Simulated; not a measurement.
**Ta started on a Si site next to a Si vacancy in α-quartz SiO2, 71 atoms, charge 0**

All numbers come from an electronic-structure code (PAW, plane waves, no spin–orbit coupling) at the single k point (¼, ¼, ¼) without its symmetry partners. The atoms were relaxed with PBEsol in a fixed cell; other functionals are single points on those atoms unless said otherwise. The valence top and gap of the host come from its small cell on a dense mesh, with the band extrema sought between the mesh points, lined up by the mean potential, PBEsol gap 5.72 eV, HSE06 gap 7.67 eV.

Cell: a = 9.902 Å, b = 9.902 Å, c = 10.886 Å, α = 90.00°, β = 90.00°, γ = 120.00°.

Nearest atoms after relaxation, from the placed atom (for vacancies from the middle of the vacant sites): O at 1.77 Å, O at 1.87 Å, O at 1.87 Å, O at 1.90 Å, O at 3.15 Å, Si at 3.18 Å, O at 3.30 Å, Si at 3.33 Å.

Chemical potentials μ are those of reference phases of the elements at zero temperature by the same functional (the usual solids, diamond for C, grey Sn, and the molecules H2, N2, O2, F2, Cl2, Br2 and S8).

```tsv
functional	E(defect) − E(host) − Σ nμ + q·E_VBM (eV)	monopole (eV)	alignment (eV)	formation energy at E_F = VBM (eV)	moment (μB)	wall time, shared host
PBEsol	14.66	0.00	0.00	14.66	1.0 (absolute 3.0)	5.4 min on 7 threads of Neoverse-V2 (relaxation)
HSE06	15.26	0.00	0.00	15.26	3.0	15 min on 7 threads of Neoverse-V2
```

HSE06 one-electron levels near the gap (the ten most localised at most), from the host's valence top:

```tsv
level (eV)	spin	filling	atoms sharing it	element of the atom with most weight
0.26	up	1.00	2.8	O
0.66	up	1.00	2.9	O
0.87	down	1.00	2.8	O
3.37	down	0.00	1.6	O
4.01	down	0.00	1.9	O
4.64	down	0.00	2.0	O
7.24	up	0.00	2.6	Ta
7.26	down	0.00	2.6	Ta
7.62	up	0.00	2.8	Ta
7.65	down	0.00	2.8	Ta
```

PBEsol tends to spread a hole over several anions where a hybrid would trap it on one, and single points on PBEsol atoms lack that distortion.

All elements are taken at their own reference at once; growth conditions shift these energies, within the limits that competing phases set.

One k point and a cell of this size can leave errors of several tenths of an eV in such numbers.

The defect is best read as pentavalent Ta beside an electron-deficient Si vacancy. Ta supplies one more valence electron than the Si it replaces, too few to make up for the missing Si neighbour, so holes remain in O 2p orbitals. HSE06 shows them as three empty spin-down levels at 3.37, 4.01 and 4.64 eV, around the middle of the gap and each shared by at most 2.0 atoms. The empty Ta-derived levels at 7.24 and 7.26 eV lie far above them, as expected for a d shell emptied into O states.

The HSE06 moment of 3.0 μB fits three parallel hole spins, whereas the PBEsol total of 1.0 against an absolute 3.0 suggests that one is reversed. The two formation energies therefore probably belong to different spin arrangements, and neither run settles their order. The empty O levels suggest a deep acceptor complex that would readily take up electrons, but its charge transition levels would require total energies of the charged states.
